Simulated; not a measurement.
The base level is DFT PBE, scalar-relativistic, plane waves, PAW. All cells share a 420 eV cutoff and Γ-centred k meshes spaced about 0.3 Å⁻¹ or finer (0.25 for metals, 2π included). No spin polarisation.

Structures of CaLu₂Pd₃C₃, relaxed with PBE:

#1.

```
Ca Lu Pd C
1.0
     7.38767    0.00000    0.00000
    -3.69384    6.39791    0.00000
     0.00000    0.00000    3.90999
Ca Lu Pd C
1 2 3 3
Direct
  0.00000 0.00000 0.50000
  0.33333 0.66667 0.00000
  0.66667 0.33333 0.00000
  0.37659 0.00000 0.50000
  0.62341 0.62341 0.50000
  0.00000 0.37659 0.50000
  0.35895 0.00000 0.00000
  0.64105 0.64105 0.00000
  0.00000 0.35895 0.00000
```

#2.

```
Ca Lu Pd C
1.0
     5.57938    0.00000    0.00000
    -2.78969    4.83188    0.00000
     0.00000    0.00000    5.10900
Ca Lu Pd C
1 2 3 3
Direct
  0.00000 0.00000 0.00000
  0.33333 0.66667 0.50000
  0.66667 0.33333 0.50000
  0.48835 0.00000 0.00000
  0.51165 0.51165 0.00000
  0.00000 0.48835 0.00000
  0.15434 0.00000 0.50000
  0.84566 0.84566 0.50000
  0.00000 0.15434 0.50000
```

With PBE the energies per atom relative to #1 are: #2 −173 meV.

Problem. What do the differences become with r2SCAN (500 eV) at these PBE geometries?

Solution. The order stays #2 < #1.

```csv
cell,group,"coarse PBE screen (meV/atom, to 10)","PBE, fine mesh (meV/atom)",r2SCAN at the PBE cell (meV/atom),r2SCAN pressure (GPa),gap PBE (eV),gap r2SCAN (eV)
#1,P-62m,0,0,0,-1.7,0.00,0.00
#2,P-62m,-180,-173,-193,-2.9,0.00,0.00
```

Energies count from #1, gaps are read on the mesh, and pressure is positive in compression.

Trial moments fell under 0.15 μB along the way in P-62m; another start might hold them. Cells relaxed within their symmetry can be saddle points.

Wall times, where recorded: PBE single point (2 runs, 9 atoms), 1.7 to 3.1 min each on one thread; r2SCAN single point (2 runs, 9 atoms), 1.7 to 3.1 min each on one thread; PBE cell relaxation (2 runs, 9 atoms), 6.1 to 10 min each on one thread; PBE phonon run, 14 min on 3 threads. They ran on Intel Xeon at 2.5 GHz (Skylake/Cascade Lake). This isn't a like-for-like benchmark. The hosts were shared with other jobs. The program was a development build.
